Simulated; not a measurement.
A one-shot G0W0 calculation of CdTe in the wurtzite structure with a PAW code, at the level G0W0@PBE with 596 empty bands, a screening cutoff of 150 eV and a 6×6×2 mesh. The cell was relaxed with r2SCAN and then strained, so it isn't that functional's minimum.

The input:
```yaml
crystal:
  lattice:
    - [4.6804494724, 0.0, 0.0]
    - [-2.3402247362, 4.0533881443, 0.0]
    - [0.0, 0.0, 7.5344183498]
  atoms:
    - { symbol: Cd, position: [0.3333333333, 0.6666666667, -0.0015373488] }
    - { symbol: Cd, position: [0.6666666667, 0.3333333333, 0.4984626512] }
    - { symbol: Te, position: [0.3333333333, 0.6666666667, 0.3765373488] }
    - { symbol: Te, position: [0.6666666667, 0.3333333333, 0.8765373488] }
kpoints:
  mp_grid: { grid: [6, 6, 2] }
hamiltonian:
  xc: pbe
scf:
  occupations: { method: fixed }
gw:
  n_empty_bands: 596
  ecut_chi: 150
  qp_bands: [v2, c2]
  qp_kpoints: band_edges
  screening: { model: contour_deformation }
```

It took 46 s on 1 × NVIDIA H100 80GB HBM3 with 2 threads of AMD EPYC 7R13 Processor (Zen 3), with other jobs on the host, load about 0.8 per core; peak host memory 2.5 GiB.

What the program printed (shortened):
```
Functional definition: PBE
Crystal: 4 atoms, lattice volume = 142.941 Å³
Basis set: ecut = 420 eV, 2803 PW (Γ)
Bands: 44, of which v1, the nominal top of the filled ones, is band 36 counted from 1 (35 counted from 0)
Symmetry: 12 space group operations
Space group: P63mc (ITA 186)
k-points: 14 of 72
SCF 1 converged in 7 iterations: F = -30470.651410 eV  dr2 = 3.28e-8
SCF converged after 7 iterations
Free energy (F): -30470.651410 eV
Fermi energy:    6.795860 eV
--- Per-component energies (eV) ---
  E_band       = -1619.222367
  E_kinetic    = 1369.657855
  E_local      = -11076.196540
  E_nonlocal   = -553.441559
  E_hartree    = 5566.446284
  E_xc         = -601.225044
  E_vxc        = -650.403649
  E_paw        = -17492.072839
  E_vpaw       = -1841.736703
  E_ewald      = -7683.819255
--- Band table (eV; the first three rows and the last of 14) ---
  k-point 0: bands = […, 2.6753, 6.0247, 6.0247, 6.7773, 6.7773, 6.7959, 7.4698, 8.2790, 11.3228, 11.3228, …]
  k-point 1: bands = […, 4.2366, 4.2366, 6.3761, 6.3761, 6.3761, 6.3761, 8.6953, 8.6953, 11.7582, 11.7582, …]
  k-point 2: bands = […, 2.7845, 5.0264, 5.3855, 5.7281, 6.5780, 6.5922, 8.6631, 9.1763, 11.0008, 11.6702, …]
  k-point 13: bands = […, 2.7444, 2.7444, 4.5231, 4.5231, 5.7949, 5.7949, 9.7392, 9.7392, 11.9609, 11.9609, …]
--- G₀W₀: contour deformation, 8 samples at zero and on the imaginary axis and 1 off it, 72 q-points, 596 empty bands' worth ---
    ik  band        ε_KS         Σx   Σc(E_QP)       V_xc       Z   E_QP_lin       E_QP  E_QP is
     0    35      6.7773   -17.3295     1.2408   -15.5257  0.7294     6.1752     6.2144  root
     0    36      6.7959   -17.3562     1.3822   -15.3945  0.7273     6.1718     6.2163  root
     0    37      7.4698    -9.6951    -3.5417   -13.2571  0.7558     7.4900     7.4900  root
     0    38      8.2790    -8.4026    -3.6127   -12.0311  0.7517     8.2948     8.2948  root
     1    35      6.3761   -16.8804     1.4188   -14.8700  0.7258     5.7357     5.7846  root
     1    36      6.3761   -16.8804     1.4188   -14.8700  0.7258     5.7357     5.7846  root
     1    37      8.6953    -8.8655    -3.6896   -12.5910  0.7484     8.7312     8.7312  root
     1    38      8.6953    -8.8655    -3.6896   -12.5910  0.7484     8.7312     8.7312  root
     2    35      6.5780   -17.0289     1.4347   -15.0043  0.7256     5.9398     5.9882  root
     2    36      6.5922   -17.1029     1.3270   -15.1989  0.7275     5.9717     6.0154  root
     2    37      8.6631   -10.3008    -3.5161   -13.8330  0.7439     8.6793     8.6793  root
     2    38      9.1763    -8.7062    -3.7642   -12.5086  0.7430     9.2146     9.2145  root
     3    35      6.1231   -16.5369     1.5077   -14.4262  0.7228     5.4663     5.5202  root
     3    36      6.1231   -16.5369     1.5077   -14.4262  0.7228     5.4663     5.5202  root
     3    37      9.4487    -9.1736    -3.9097   -13.1632  0.7390     9.5289     9.5286  root
     3    38      9.4487    -9.1736    -3.9097   -13.1632  0.7390     9.5289     9.5286  root
     4    35      5.9837   -16.1968     1.5899   -13.9943  0.7199     5.3124     5.3712  root
     4    36      6.2358   -16.6956     1.4950   -14.6014  0.7231     5.5844     5.6366  root
     4    37      9.2541    -8.4024    -3.7869   -12.2290  0.7442     9.2939     9.2938  root
     4    38      9.4267    -8.2004    -3.8268   -12.0531  0.7440     9.4526     9.4526  root
     5    35      5.6953   -16.0548     1.6797   -13.7549  0.7166     5.0119     5.0751  root
     5    36      5.6953   -16.0548     1.6797   -13.7549  0.7166     5.0119     5.0751  root
     5    37      9.3323    -8.0226    -3.7877   -11.8285  0.7461     9.3505     9.3505  root
     5    38      9.3323    -8.0226    -3.7877   -11.8285  0.7461     9.3505     9.3505  root
     6    35      5.5303   -15.7020     1.7561   -13.3173  0.7142     4.8326     4.9017  root
     6    36      6.0702   -16.5133     1.5671   -14.3383  0.7211     5.4061     5.4624  root
     6    37      9.2150    -7.4230    -3.6494   -11.0435  0.7495     9.1862     9.1861  root
     6    38      9.4476    -8.5686    -3.9140   -12.5521  0.7424     9.5173     9.5170  root
     7    35      5.5486   -15.9684     1.7591   -13.5861  0.7133     4.8601     4.9254  root
     7    36      5.5486   -15.9684     1.7591   -13.5861  0.7133     4.8601     4.9254  root
     7    37      9.0978    -7.9116    -3.7055   -11.6133  0.7491     9.0939     9.0939  root
     7    38      9.0978    -7.9116    -3.7055   -11.6133  0.7491     9.0939     9.0939  root
    11    35      5.6999   -16.0432     1.7088   -13.7127  0.7156     5.0140     5.0782  root
    11    36      5.6999   -16.0432     1.7088   -13.7127  0.7156     5.0140     5.0782  root
    11    37      9.6067    -8.3040    -3.9060   -12.2606  0.7418     9.6575     9.6573  root
    11    38      9.6067    -8.3040    -3.9060   -12.2606  0.7418     9.6575     9.6573  root
  […]
```

The rows of the band table are 0: (0, 0, 0) = Γ, 1: (0, 0, -1/2) = A, 2: (0, 1/6, 0), 13: (1/3, 1/3, -1/2) = H.

The points are ik 0 = (0, 0, 0) (Γ), ik 1 = (0, 0, -1/2) (A), ik 2 = (0, 1/6, 0), ik 3 = (0, 1/6, -1/2), ik 4 = (0, 1/3, 0), ik 5 = (0, 1/3, -1/2), ik 6 = (0, -1/2, 0) (M), ik 7 = (0, -1/2, -1/2) (L), ik 11 = (1/6, 1/3, -1/2), ik 13 = (1/3, 1/3, -1/2) (H); band 36 is the last filled one.

G0W0 moves the gap on the mesh from 0.67 eV (PBE) to 1.27 eV (direct at Γ). Renormalisation factors Z lie between 0.71 and 0.76. G0W0 here is at a finite number of bands, screening cutoff and k mesh, not at the basis limit.

All values are calculated for a non-magnetic cell, which may be hypothetical.

Spin-orbit coupling is left out, which matters wherever the heavy atoms make up the band edges.

For so narrow a gap this mesh doesn't settle the screening, and the bands and cutoff are finite.

With a shallow d shell on the cation, G0W0 converges slowly in bands and cutoff, so these values are in doubt.
